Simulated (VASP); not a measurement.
# MgSe in VASP: one cell, several levels of theory

MgSe in the rocksalt structure, under +2.0 % shear in the xy plane is computed at one geometry. Runs: PBE, r2SCAN. The results are then set beside those of the unnamed code for the same cell.

Code: VASP 6.6.1. PAW datasets, plane waves. The values are computed, spin-unpolarised, and not measurements.

### Step 1. The cell

The cell comes from an earlier relaxation with r2SCAN in another program, then strained, with the atoms relaxed again.

Space group Immm (No. 71), orthorhombic; conventional cell a = 3.831 Å, b = 3.908 Å, c = 5.473 Å, 20.48 Å³ an atom. Around Mg lie 6 Se at 2.74 Å; around Se lie 6 Mg at 2.74 Å.

Coordinates:

```cif
data_structure
_symmetry_space_group_name_H-M 'Immm'
_symmetry_Int_Tables_number 71
_cell_length_a 3.8314
_cell_length_b 3.9080
_cell_length_c 5.4725
_cell_angle_alpha 90.000
_cell_angle_beta 90.000
_cell_angle_gamma 90.000
_cell_volume 81.94
loop_
_atom_site_label
_atom_site_type_symbol
_atom_site_symmetry_multiplicity
_atom_site_Wyckoff_symbol
_atom_site_fract_x
_atom_site_fract_y
_atom_site_fract_z
_atom_site_occupancy
Mg1 Mg 2 a 0.00000 0.00000 0.00000 1
Se1 Se 2 c 0.50000 0.50000 0.00000 1
```

### Step 2. PBE at this geometry

File INCAR:

```
ENCUT = 520.000000
SIGMA = 0.020000
EDIFF = 1.00e-07
GGA = PE
PREC = Accurate
IBRION = -1
ISIF = 2
ISMEAR = -1
NBANDS = 11
NELM = 120
NSW = 0
LASPH = .TRUE.
LCHARG = .TRUE.
LELF = .TRUE.
LWAVE = .FALSE.
LREAL = .FALSE.
```

File KPOINTS:

```
KPOINTS created by Atomic Simulation Environment
0
Gamma
8 8 8
0 0 0
```

File KPOINTS_OPT:

```
special points
6
Reciprocal
0.0000000000 0.0000000000 0.0000000000 1
0.5000000000 0.0000000000 0.5000000000 1
0.6250000000 0.2500000000 0.6250000000 1
0.3750000000 0.3750000000 0.7500000000 1
0.5000000000 0.5000000000 0.5000000000 1
0.5000000000 0.2500000000 0.7500000000 1
```

File POSCAR:

```
Mg Se
 1.0000000000000000
     0.0270890668000000    2.7362693762000001    2.7362693762000001
     2.7362693762000001    0.0270890668000000    2.7362693762000001
     2.7633584430000000    2.7633584430000000    0.0000000000000000
 Mg  Se
   1   1
Cartesian
  0.0000000000000000  0.0000000000000000  0.0000000000000000
  2.7633584430000000  2.7633584430000000  2.7362693762000001
```

Potentials: the recommended PBE PAW datasets, 8 valence electrons in the neutral cell.

Launch:

```
> mpirun -np 1 vasp_std
```

Standard output, without the iteration lines:

```text
POSCAR found type information on POSCAR MgSe
 POSCAR found :  2 types and       2 ions
 LDA part: xc-table for (Slater+PW92), standard interpolation
 POSCAR, INCAR and KPOINTS ok, starting setup
 FFT: planning ... GRIDC
 FFT: planning ... GRID_SOFT
 FFT: planning ... GRID
 WAVECAR not read
 entering main loop
 Start KPOINTS_OPT (optional k-point list driver)
k-point batch [1-6\6]
```

OSZICAR:

```text
N       E                     dE             d eps       ncg     rms          rms(c)
DAV:   1     0.230247696340E+02    0.23025E+02   -0.34675E+03  2178   0.586E+02
DAV:   2    -0.628545069744E+01   -0.29310E+02   -0.27748E+02  2670   0.946E+01
DAV:   3    -0.778287155309E+01   -0.14974E+01   -0.14947E+01  2589   0.227E+01
DAV:   4    -0.779047124320E+01   -0.75997E-02   -0.75993E-02  2361   0.194E+00
DAV:   5    -0.779051917788E+01   -0.47935E-04   -0.47934E-04  2542   0.154E-01    0.296E+00
DAV:   6    -0.752912521837E+01    0.26139E+00   -0.46112E-01  2300   0.253E+00    0.187E+00
DAV:   7    -0.748630898245E+01    0.42816E-01   -0.20822E-01  2429   0.183E+00    0.940E-01
DAV:   8    -0.748584615226E+01    0.46283E-03   -0.10034E-02  2279   0.530E-01    0.254E-01
DAV:   9    -0.748574356826E+01    0.10258E-03   -0.30537E-04  2390   0.924E-02    0.119E-01
DAV:  10    -0.748575463518E+01   -0.11067E-04   -0.13993E-04  2354   0.506E-02    0.239E-02
DAV:  11    -0.748575143737E+01    0.31978E-05   -0.19400E-05  2405   0.177E-02    0.583E-03
DAV:  12    -0.748575165943E+01   -0.22205E-06   -0.70115E-07  2445   0.483E-03    0.135E-03
DAV:  13    -0.748575163501E+01    0.24411E-07   -0.60914E-09  1267   0.504E-04
   1 F= -.74857516E+01 E0= -.74857516E+01  d E =-.791734E-11
       N       E                     dE             ncg
DAV:   1     0.144523730630E+04   -0.14087E+04      132
DAV:   2     0.127954790977E+04   -0.16569E+03      169
DAV:   3     0.127200014609E+04   -0.75478E+01      176
DAV:   4     0.127196260461E+04   -0.37541E-01      153
DAV:   5     0.127196238415E+04   -0.22046E-03      167
DAV:   6     0.127196238172E+04   -0.24320E-05      167
DAV:   7     0.127196238169E+04   -0.29109E-07      156
```

The lines after F= are the extra pass for the points of KPOINTS_OPT, at fixed density; their E is not a total energy.

From OUTCAR:

```text
k-points           NKPTS =     95   k-points in BZ     NKDIM =     95   number of bands    NBANDS=     11

   NELECT =       8.0000    total number of electrons

   dimension x,y,z NGX =    30 NGY =   30 NGZ =   30
   dimension x,y,z NGXF=    60 NGYF=   60 NGZF=   60

  energy-cutoff  :      520.00
  volume of cell :       40.97
      direct lattice vectors                 reciprocal lattice vectors
     0.027089067  2.736269376  2.736269376    -0.184557668  0.184557668  0.182730547
     2.736269376  0.027089067  2.736269376     0.184557668 -0.184557668  0.182730547
     2.763358443  2.763358443  0.000000000     0.180939248  0.180939248 -0.182730547

 k-points in reciprocal lattice and weights: KPOINTS created by Atomic Simulation Env
   0.00000000  0.00000000  0.00000000       0.002
   0.12500000 -0.00000000  0.00000000       0.008
   0.25000000 -0.00000000  0.00000000       0.008
   0.37500000 -0.00000000  0.00000000       0.008
   0.50000000 -0.00000000  0.00000000       0.004
   0.12500000  0.12500000  0.00000000       0.004
   0.25000000  0.12500000  0.00000000       0.008
   0.37500000  0.12500000  0.00000000       0.008
[... 87 more k-points ...]

 E-fermi :   3.6092

 k-point     1 :       0.0000    0.0000    0.0000
  band No.  band energies     occupation
      1      -9.7492      2.00000
      2       3.0376      2.00000
      3       3.1285      2.00000
      4       3.2255      2.00000
      5       5.6431      0.00000
      6      10.3868      0.00000
      7      10.5522      0.00000
      8      10.7089      0.00000
      9      13.0790      0.00000
     10      13.0842      0.00000
     11      14.0580      0.00000

 k-point     2 :       0.1250   -0.0000    0.0000
  band No.  band energies     occupation
      1      -9.6166      2.00000
      2       1.9739      2.00000
      3       2.9405      2.00000
      4       3.0559      2.00000
      5       6.6022      0.00000
      6      10.2960      0.00000
      7      10.6248      0.00000
      8      10.8135      0.00000
      9      12.0030      0.00000
     10      12.0883      0.00000
     11      13.8069      0.00000

 k-point     3 :       0.2500   -0.0000    0.0000
  band No.  band energies     occupation
      1      -9.2615      2.00000
      2       0.1932      2.00000
      3       2.7311      2.00000
      4       2.8267      2.00000
      5       7.1677      0.00000
      6      10.0812      0.00000
      7      10.1789      0.00000
      8      10.8842      0.00000
      9      12.5568      0.00000
     10      12.7908      0.00000
     11      13.0385      0.00000

 k-point     4 :       0.3750   -0.0000    0.0000
  band No.  band energies     occupation
      1      -8.8375      2.00000
      2      -1.1890      2.00000
      3       2.5490      2.00000
      4       2.6277      2.00000
      5       6.9891      0.00000
      6       9.3474      0.00000
      7       9.4562      0.00000
      8      11.7010      0.00000
      9      13.4014      0.00000
     10      14.4794      0.00000
     11      14.7737      0.00000

 k-point     5 :       0.5000   -0.0000    0.0000
  band No.  band energies     occupation
      1      -8.6322      2.00000
      2      -1.7263      2.00000
      3       2.4800      2.00000
      4       2.5522      2.00000
      5       6.8761      0.00000
      6       9.0852      0.00000
      7       9.2009      0.00000
      8      11.6107      0.00000
      9      14.5387      0.00000
     10      16.8536      0.00000
     11      17.1815      0.00000

 k-point     6 :       0.1250    0.1250    0.0000
  band No.  band energies     occupation
      1      -9.5764      2.00000
      2       1.9466      2.00000
      3       2.6827      2.00000
      4       2.8873      2.00000
      5       7.0142      0.00000
      6       9.5763      0.00000
      7      10.6857      0.00000
      8      11.0812      0.00000
      9      11.3500      0.00000
     10      13.3414      0.00000
     11      14.7636      0.00000

 k-point     7 :       0.2500    0.1250    0.0000
  band No.  band energies     occupation
      1      -9.2991      2.00000
      2       0.6617      2.00000
      3       2.3867      2.00000
      4       2.6003      2.00000
      5       7.6921      0.00000
      6       9.4937      0.00000
      7       9.6349      0.00000
      8      11.2016      0.00000
      9      12.3099      0.00000
     10      13.4710      0.00000
     11      14.5375      0.00000

[... the tables of k-points 8 to 95 left out ...]

  Total        0.2883605      0.2883605      0.2810861     -0.2202295      0.0000000      0.0000000
  in kB       11.2767098     11.2767098     10.9922331     -8.6123584      0.0000000      0.0000000
  external PRESSURE =      11.1818842 kB  Pullay stress =       0.0000000 kB

 POSITION                                       TOTAL-FORCE (eV/Angst)
 -----------------------------------------------------------------------------------
      0.00000      0.00000      0.00000         0.000000      0.000000      0.000000
      2.76336      2.76336      2.73627        -0.000000     -0.000000     -0.000000
 -----------------------------------------------------------------------------------
    total drift:                               -0.000000     -0.000000      0.000000

  FREE ENERGIE OF THE ION-ELECTRON SYSTEM (eV)
  ---------------------------------------------------
  free  energy   TOTEN  =        -7.4857516350 eV

  energy  without entropy=       -7.4857516350  energy(sigma->0) =       -7.48575164
```

Hardware: 1 MPI rank of Intel Xeon Platinum 8488C, shared host.

The levels at the points of KPOINTS_OPT are read from vasprun.xml.

Near the gap, in eV above the top of the last filled band v; c is the band after it:

```tsv
point	v−1	v	c	c+1
Γ	-0.10	0.00	2.42	7.16
X	-1.85	-1.85	1.69	3.90
U	-3.39	-1.51	2.93	6.17
K	-3.45	-1.39	3.03	6.01
L	-0.66	-0.58	3.78	6.01
W	-3.36	-2.61	4.39	6.80
```

The PBE gap is 1.68 eV and indirect (Γ to (0.50, 0.50, 0.00)), with 2.42 eV as the least direct one. The pressure is 1.12 GPa; the forces vanish within 0.01 eV/Å.

The maps below are laid out on this run's own conventional cell (a, b, c = 3.831, 3.908, 5.473 Å).

Density in a lattice plane of the grid's cell (edges 3.83 and 5.47 Å, at 0.000 of the third edge), which holds Mg and Se.

Ten even steps from ' ' (-0.34 e/Å³) to '@' (0.82 e/Å³):
```
--------------------------------
--------------------------------
--------------------------------
====--------------------------==
++======------------------======
##**++++==--------------==++++**
@@@@%%**++==----------==++**%%@@
@@@@@@%%**====------====**%%@@@@
==**@@@@##++==------==++##@@@@**
  --%%@@%%++==------==++%%@@%%--
==**@@@@##++==------==++##@@@@**
@@@@@@%%**====------====**%%@@@@
@@@@%%**++==----------==++**%%@@
##**++++==--------------==++++**
++======------------------======
====--------------------------==
--------------------------------
--------------------------------
--------------------------------
--------------------------------
```
Columns run along the first of these edges and rows up along the second, over one cell in 16 and 20 even steps from the bottom left corner. Atoms in the plane (fractional): Mg at (0.00, 0.00), Se at (0.00, 0.50).

ELF in the same plane.

Ten even steps from '0' (0.00) to '9' (0.87):
```
0000111111111000
0000111101111000
4321100000001123
7753100000001357
9986310000013689
9998631000136899
9999863101368999
9999974101479999
6789985212589987
4589986212689985
6789985212589987
9999974101479999
9999863101368999
9998631000136899
9986310000013689
7753100000001357
4321100000001123
0000111101111000
0000111111111000
0000111111111000
```
Columns run along the first of these edges and rows up along the second, over one cell in 16 and 20 even steps from the bottom left corner. Atoms in the plane (fractional): Mg at (0.00, 0.00), Se at (0.00, 0.50).

Both are smooth fields of the valence electrons: close to the nuclei they are not physical.

Outside the cores ELF peaks at 0.87 in the shell around Se, 1.0 Å from Se.

### Step 3. r2SCAN

File INCAR:

```
ENCUT = 520.000000
SIGMA = 0.010000
EDIFF = 1.00e-07
ALGO = Normal
METAGGA = R2SCAN
PREC = Accurate
IBRION = -1
ISIF = 2
ISMEAR = 0
NBANDS = 11
NELM = 120
NSW = 0
LASPH = .TRUE.
LCHARG = .FALSE.
LWAVE = .FALSE.
LREAL = .FALSE.
```

KPOINTS is that of step 2.

KPOINTS_OPT is that of step 2.

POSCAR is that of step 2.

Launch:

```
> mpirun -np 1 vasp_std
```

Printed to the terminal (iteration lines stand in OSZICAR):

```text
POSCAR found type information on POSCAR MgSe
 POSCAR found :  2 types and       2 ions
 -----------------------------------------------------------------------------
|                                                                             |
|                                                                             |
|     You enforced a specific xc type in the INCAR file but a different       |
|     I HOPE YOU KNOW WHAT YOU ARE DOING!                                     |
|                                                                             |
 -----------------------------------------------------------------------------

 LDA part: xc-table for (None), standard interpolation
 POSCAR, INCAR and KPOINTS ok, starting setup
 FFT: planning ... GRIDC
 FFT: planning ... GRID_SOFT
 FFT: planning ... GRID
 WAVECAR not read
 entering main loop
 Start KPOINTS_OPT (optional k-point list driver)
k-point batch [1-6\6]
```

OSZICAR:

```text
N       E                     dE             d eps       ncg     rms          rms(c)
DAV:   1     0.972741339481E+01    0.97274E+01   -0.35787E+03  2178   0.605E+02
DAV:   2    -0.211291960214E+02   -0.30857E+02   -0.29266E+02  2671   0.992E+01
DAV:   3    -0.227225132461E+02   -0.15933E+01   -0.15904E+01  2588   0.240E+01
DAV:   4    -0.227307854416E+02   -0.82722E-02   -0.82718E-02  2363   0.206E+00
DAV:   5    -0.227308435127E+02   -0.58071E-04   -0.58071E-04  2572   0.172E-01    0.339E+00
DAV:   6    -0.213892601702E+02    0.13416E+01   -0.84472E-01  2183   0.471E+00    0.246E+00
DAV:   7    -0.213750088454E+02    0.14251E-01   -0.21390E-01  2363   0.223E+00    0.102E+00
DAV:   8    -0.213773830043E+02   -0.23742E-02   -0.74801E-03  2376   0.612E-01    0.155E-01
DAV:   9    -0.213773128669E+02    0.70137E-04   -0.15476E-03  2450   0.190E-01    0.107E-01
DAV:  10    -0.213773078197E+02    0.50472E-05   -0.64547E-05  2345   0.507E-02    0.145E-02
DAV:  11    -0.213773071188E+02    0.70087E-06   -0.14605E-05  2375   0.196E-02    0.218E-03
DAV:  12    -0.213773070676E+02    0.51229E-07   -0.19778E-07  2472   0.308E-03
   1 F= -.21377307E+02 E0= -.21377307E+02  d E =-.784771E-36
       N       E                     dE             ncg
DAV:   1     0.143944163686E+04   -0.14145E+04      132
DAV:   2     0.126192957763E+04   -0.17751E+03      169
DAV:   3     0.125406379009E+04   -0.78658E+01      176
DAV:   4     0.125402705309E+04   -0.36737E-01      156
DAV:   5     0.125402677493E+04   -0.27816E-03      164
DAV:   6     0.125402677136E+04   -0.35619E-05      170
DAV:   7     0.125402677132E+04   -0.45531E-07      156
```

From OUTCAR:

```text
k-points           NKPTS =     95   k-points in BZ     NKDIM =     95   number of bands    NBANDS=     11

   NELECT =       8.0000    total number of electrons

   dimension x,y,z NGX =    30 NGY =   30 NGZ =   30
   dimension x,y,z NGXF=    60 NGYF=   60 NGZF=   60

  energy-cutoff  :      520.00
  volume of cell :       40.97
      direct lattice vectors                 reciprocal lattice vectors
     0.027089067  2.736269376  2.736269376    -0.184557668  0.184557668  0.182730547
     2.736269376  0.027089067  2.736269376     0.184557668 -0.184557668  0.182730547
     2.763358443  2.763358443  0.000000000     0.180939248  0.180939248 -0.182730547

 k-points in reciprocal lattice and weights: KPOINTS created by Atomic Simulation Env
   0.00000000  0.00000000  0.00000000       0.002
   0.12500000 -0.00000000  0.00000000       0.008
   0.25000000 -0.00000000  0.00000000       0.008
   0.37500000 -0.00000000  0.00000000       0.008
   0.50000000 -0.00000000  0.00000000       0.004
   0.12500000  0.12500000  0.00000000       0.004
   0.25000000  0.12500000  0.00000000       0.008
   0.37500000  0.12500000  0.00000000       0.008
[... 87 more k-points ...]

 E-fermi :   3.0555

 k-point     1 :       0.0000    0.0000    0.0000
  band No.  band energies     occupation
      1     -10.4496      2.00000
      2       2.7752      2.00000
      3       2.8698      2.00000
      4       2.9708      2.00000
      5       6.2754      0.00000
      6      10.7388      0.00000
      7      10.9083      0.00000
      8      11.0672      0.00000
      9      13.4196      0.00000
     10      13.4251      0.00000
     11      14.8011      0.00000

 k-point     2 :       0.1250   -0.0000    0.0000
  band No.  band energies     occupation
      1     -10.3121      2.00000
      2       1.7912      2.00000
      3       2.6746      2.00000
      4       2.7949      2.00000
      5       7.1550      0.00000
      6      10.6973      0.00000
      7      10.9904      0.00000
      8      11.1838      0.00000
      9      12.4288      0.00000
     10      12.5138      0.00000
     11      14.5842      0.00000

 k-point     3 :       0.2500   -0.0000    0.0000
  band No.  band energies     occupation
      1      -9.9441      2.00000
      2      -0.0193      2.00000
      3       2.4557      2.00000
      4       2.5556      2.00000
      5       7.6590      0.00000
      6      10.4551      0.00000
      7      10.5548      0.00000
      8      11.4306      0.00000
      9      13.0116      0.00000
     10      13.2562      0.00000
     11      13.7939      0.00000

 k-point     4 :       0.3750   -0.0000    0.0000
  band No.  band energies     occupation
      1      -9.5058      2.00000
      2      -1.4494      2.00000
      3       2.2639      2.00000
      4       2.3466      2.00000
      5       7.4331      0.00000
      6       9.7049      0.00000
      7       9.8158      0.00000
      8      12.4545      0.00000
      9      14.1104      0.00000
     10      15.0257      0.00000
     11      15.3326      0.00000

 k-point     5 :       0.5000   -0.0000    0.0000
  band No.  band energies     occupation
      1      -9.2942      2.00000
      2      -2.0065      2.00000
      3       2.1908      2.00000
      4       2.2668      2.00000
      5       7.3071      0.00000
      6       9.4359      0.00000
      7       9.5538      0.00000
      8      12.3831      0.00000
      9      15.3516      0.00000
     10      17.6957      0.00000
     11      17.7123      0.00000

 k-point     6 :       0.1250    0.1250    0.0000
  band No.  band energies     occupation
      1     -10.2703      2.00000
      2       1.7772      2.00000
      3       2.4178      2.00000
      4       2.6297      2.00000
      5       7.5541      0.00000
      6       9.9428      0.00000
      7      11.1263      0.00000
      8      11.4692      0.00000
      9      11.7464      0.00000
     10      13.6919      0.00000
     11      15.5593      0.00000

 k-point     7 :       0.2500    0.1250    0.0000
  band No.  band energies     occupation
      1      -9.9828      2.00000
      2       0.4655      2.00000
      3       2.1150      2.00000
      4       2.3425      2.00000
      5       8.1795      0.00000
      6       9.8940      0.00000
      7      10.0772      0.00000
      8      11.6088      0.00000
      9      12.8050      0.00000
     10      13.9215      0.00000
     11      15.3010      0.00000

[... the tables of k-points 8 to 95 left out ...]

  Total       -0.0730472     -0.0730472     -0.0808877     -0.2465105      0.0000000      0.0000000
  in kB       -2.8566034     -2.8566034     -3.1632176     -9.6401098      0.0000000      0.0000000
  external PRESSURE =      -2.9588082 kB  Pullay stress =       0.0000000 kB

 POSITION                                       TOTAL-FORCE (eV/Angst)
 -----------------------------------------------------------------------------------
      0.00000      0.00000      0.00000         0.000000      0.000000     -0.000000
      2.76336      2.76336      2.73627        -0.000000      0.000000      0.000000
 -----------------------------------------------------------------------------------
    total drift:                               -0.000000     -0.000000      0.000000

  FREE ENERGIE OF THE ION-ELECTRON SYSTEM (eV)
  ---------------------------------------------------
  free  energy   TOTEN  =       -21.3773070676 eV

  energy  without entropy=      -21.3773070676  energy(sigma->0) =      -21.37730707
```

Hardware: 1 MPI rank of Intel Xeon Platinum 8488C, shared host.

The levels at the points of KPOINTS_OPT are read from vasprun.xml.

Band energies at the special points (eV, zero at the top of v, the last band that the electrons fill by count):

```tsv
point	v−1	v	c	c+1
Γ	-0.10	0.00	3.30	7.77
X	-1.89	-1.89	2.34	4.46
U	-3.39	-1.54	3.57	6.81
K	-3.45	-1.42	3.67	6.64
L	-0.69	-0.61	4.47	6.62
W	-3.40	-2.58	5.01	7.54
```

Gap with r2SCAN: 2.33 eV, valence top at Γ, conduction bottom at (0.50, 0.50, 0.00). Least direct gap: 3.30 eV. The pressure is -0.30 GPa; the forces vanish within 0.01 eV/Å.

### Step 4. What came out

| level | gap (eV) | pressure (GPa) | unnamed code: gap (eV) | unnamed code: pressure (GPa) |
| --- | --- | --- | --- | --- |
| PBE | 1.68 | 1.12 | 1.70 | 1.24 |
| r2SCAN | 2.33 | -0.30 | 2.37 | -0.01 |

The gap spans 1.68 eV (PBE) to 2.33 eV (r2SCAN). The pressure is highest with PBE (1.1 GPa) and lowest with r2SCAN (-0.3 GPa), which orders the cells that they would relax to. The two programs agree on the gap within 0.05 eV, far less than the spread between functionals. Each program uses its own PAW datasets and cutoff. VASP's cell holds 8 valence electrons and the unnamed code's 26.

Wall time of the runs with 2 atoms in the input: PBE single point, 45 s; r2SCAN single point, 2.9 min. They ran on one MPI rank of Intel Xeon Platinum 8488C. Each time covers all that its run computed. The machines were shared with other jobs, which can slow a run.
